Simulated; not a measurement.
Input

```yaml
crystal:
  lattice:
    - [-1.4149597588, 1.4149597588, 1.4149597588]
    - [1.4149597588, -1.4149597588, 1.4149597588]
    - [1.4149597588, 1.4149597588, -1.4149597588]
  atoms:
    - { symbol: Cr, position: [0.0, 0.0, 0.0] }
hamiltonian:
  xc: r2scan
  pseudopotentials:
    kind: paw_fr
    paw:
      Cr: "pseudopotentials/Cr.paw"
basis:
  ecutwfc: 500
  fft_grid_basis: typed
kpoints:
  mp_grid: { grid: [15, 15, 15], shift: [0, 0, 0] }
magnetization:
  noncollinear: true
  spin_orbit: true
scf:
  occupations: { method: fermi_dirac, width: 0.1 }
```

Output

```
Engine: dft, x86_64-unknown-linux-gnu
Pseudopotentials: kind: paw_fr
Pseudopotential: Cr, paw_fr, valence charge 14, recommended cutoff 500 eV (meta_gga) 
Functional definition: r2SCAN
  parameter k0 = 0.174
  parameter k1 = 0.065
  parameter a1 = 4.9479
  exchange = r2scan_x(k0 = k0, k1 = k1, a1 = a1)
  correlation = r2scan_c
non-collinear run that drives no moment, with spin-orbit: no starting moment large enough to seed its density (crystal.atoms[].spin), no starting occupations that ask for one, no magnetisation constraint and no magnetic field, so the semilocal B_xc is pinned to zero
Crystal: 1 atoms, lattice volume = 11.332 Å³
Basis set: ecut = 500 eV, 321 PW (Γ), exchange–correlation on 72×72×72 points (64 copies of the dense FFT grid, shifted against one another)
Bands: 22, of which v1, the nominal top of the filled ones, is band 14 counted from 1 (13 counted from 0)
Symmetry: 48 space group operations + 48 with time reversal
Magnetic group: BNS 229.141 (UNI 1643), of the structure as read, at distance tolerance 2.2e-5 Å
k-points: 120 of 3375
Projection manifold: j_resolved (fully-relativistic pseudo-atomic orbitals)
Non-local potential: Cr, projectors of the file, l = 0: 3, l = 1: 4, l = 2: 6, l = 3: 2
PAW form: soft (Blöchl's): semilocal exchange-correlation on the pseudo side does not see the compensation charge
PAW frozen core: Cr, regenerated for the run's functional (the file was generated under x = pbe(κ = 0.804, μ = 0.2195149727645171), c = pbe(β = 0.06672455060314922))
PAW one-centre angular grid: Cr, 590 points (default); XC on 224 Gauss nodes
Initial density: superposition of atomic densities (chi_scale 0.1, normalization cell)
Initial wavefunctions: pseudopotential atomic-orbital guess
Functional: x = r2scan, c = r2scan; τ floored in thin density (d = 2e-4 eV/Å³)
SCF iter   1: F=—  HF=-3382.905046 eV  |F-HF|=—  |Δ(HF+E_count)|=         —  Δρ=2.46e-1  dr2=5.52e0  dr2_τ=1.98e-2  dr2_m=0.00e0 (ungated)  ethr=3.10e-3  |M|=0.00e0 ∫|m|=0.00e0 μB  |m|>n=0.0e0 m-floor=0.0e0 τ_xc=0.0e0  β_m=0.30  ⟨swp⟩=6.3  Hψ=6854  notcnv=0
SCF iter   2: F=—  HF=-3381.398307 eV  |F-HF|=—  |Δ(HF+E_count)|=    1.51e0  Δρ=6.11e-2  dr2=3.03e-1  dr2_τ=1.18e-2  dr2_m=0.00e0 (ungated)  ethr=3.10e-3  |M|=0.00e0 ∫|m|=0.00e0 μB  |m|>n=0.0e0 m-floor=0.0e0 τ_xc=0.0e0  β_m=0.34  ⟨swp⟩=2.5  Hψ=3196  notcnv=0  defer=54
SCF iter   3: F=—  HF=-3381.444334 eV  |F-HF|=—  |Δ(HF+E_count)|=   4.60e-2  Δρ=2.98e-2  dr2=3.51e-2  dr2_τ=1.61e-3  dr2_m=0.00e0 (ungated)  ethr=2.16e-3  |M|=0.00e0 ∫|m|=0.00e0 μB  |m|>n=0.0e0 m-floor=0.0e0 τ_xc=0.0e0  β_m=0.62  ⟨swp⟩=2.2  Hψ=2135  notcnv=0  defer=46
SCF iter   4: F=—  HF=-3381.459570 eV  |F-HF|=—  |Δ(HF+E_count)|=   1.52e-2  Δρ=5.98e-3  dr2=2.59e-3  dr2_τ=1.85e-5  dr2_m=0.00e0 (ungated)  ethr=2.51e-4  |M|=0.00e0 ∫|m|=0.00e0 μB  |m|>n=0.0e0 m-floor=0.0e0 τ_xc=0.0e0  β_m=0.81  ⟨swp⟩=2.7  Hψ=2617  notcnv=0  defer=46
SCF iter   5: F=—  HF=-3381.459260 eV  |F-HF|=—  |Δ(HF+E_count)|=   3.10e-4  Δρ=6.74e-4  dr2=1.99e-5  dr2_τ=3.91e-7  dr2_m=0.00e0 (ungated)  ethr=1.85e-5  |M|=0.00e0 ∫|m|=0.00e0 μB  |m|>n=0.0e0 m-floor=0.0e0 τ_xc=0.0e0  β_m=0.86  ⟨swp⟩=2.5  Hψ=1827  notcnv=0  defer=36
SCF iter   6: F=—  HF=-3381.459262 eV  |F-HF|=—  |Δ(HF+E_count)|=   1.76e-6  Δρ=7.18e-5  dr2=1.45e-7  dr2_τ=5.22e-9  dr2_m=0.00e0 (ungated)  ethr=1.42e-7  |M|=0.00e0 ∫|m|=0.00e0 μB  |m|>n=0.0e0 m-floor=0.0e0 τ_xc=0.0e0  β_m=0.93  ⟨swp⟩=2.9  Hψ=2274  notcnv=0  defer=36
SCF iter   7: F=—  HF=-3381.459262 eV  |F-HF|=—  |Δ(HF+E_count)|=   2.09e-7  Δρ=3.74e-5  dr2=1.29e-7  dr2_τ=4.56e-10  dr2_m=0.00e0 (ungated)  ethr=7.14e-10  |M|=0.00e0 ∫|m|=0.00e0 μB  |m|>n=0.0e0 m-floor=0.0e0 τ_xc=0.0e0  β_m=0.86  ⟨swp⟩=2.0  Hψ=2651  notcnv=0
SCF iter   8: F=-3381.459262 eV  HF=-3381.459262 eV  |F-HF|=1.25e-10  |Δ(HF+E_count)|=   3.79e-8  Δρ=1.52e-6  dr2=1.36e-10  dr2_τ=7.52e-12  dr2_m=0.00e0 (ungated)  ethr=7.14e-10  |M|=0.00e0 ∫|m|=0.00e0 μB  |m|>n=0.0e0 m-floor=0.0e0 τ_xc=0.0e0  ⟨swp⟩=1.0  Hψ=3765  notcnv=0
SCF 1 converged in 8 iterations: F = -3381.459262 eV  dr2 = 1.36e-10
SCF converged after 8 iterations
Magnetization: |M| = 0.0000 μB,  M = (+0.0000, +0.0000, +0.0000) μB
Absolute magnetization: 0.0000 μB (∫|m|)
  site 0: m = (+0.0000, +0.0000, +0.0000) μB, |m| = 0.0000 μB  (R = 1.01 Å)
Free energy (F): -3381.459262 eV
Harris-Foulkes:  -3381.459262 eV  (|F-HF|=1.25e-10)
Internal energy: -3381.434714 eV  (E = F + TS)
E sigma→0 (E₀):  -3381.446988 eV
Entropy (-TS):   -0.024548 eV (-24.548 meV/atom)
Fermi energy:    19.760916 eV
--- Per-component energies (eV) ---
  E_band       = -156.333245
  E_kinetic    = 344.027701
  E_local      = -1155.330980  (includes V_loc(G=0)·N_el)
  E_nonlocal   = 78.446132
  E_hartree    = 505.741564
  E_xc         = -138.282565
  E_vxc        = -201.224043  (∫ρ·V_xc dr)
  E_paw        = -1201.027549  (= ΣΔE_a)
  E_vpaw       = -246.420221  (= ΣTr[D̂ρ^β])
  E_aug_tail   = 0.000233  (compensation charges beyond the density's cutoff)
  E_vtau       = 12.684301  (kinetic-family band-sum trace: ∫τ·v_τ [+ j·A + Jᵃ·Aᵃ] dr)
  E_ewald      = -1814.737053
  E_core_change = -0.272197  (= ΣΔE_core)
  E_smearing   = -0.024548  (= −TS)
  E_closure    = -0.000000  (closes the sum)
  Σ components = -3381.459262   (vs F -3381.459262, Δ=0.00e0)
```

The run behind this needed 17 s (wall time) on one thread (processor not recorded). The program was a development build.
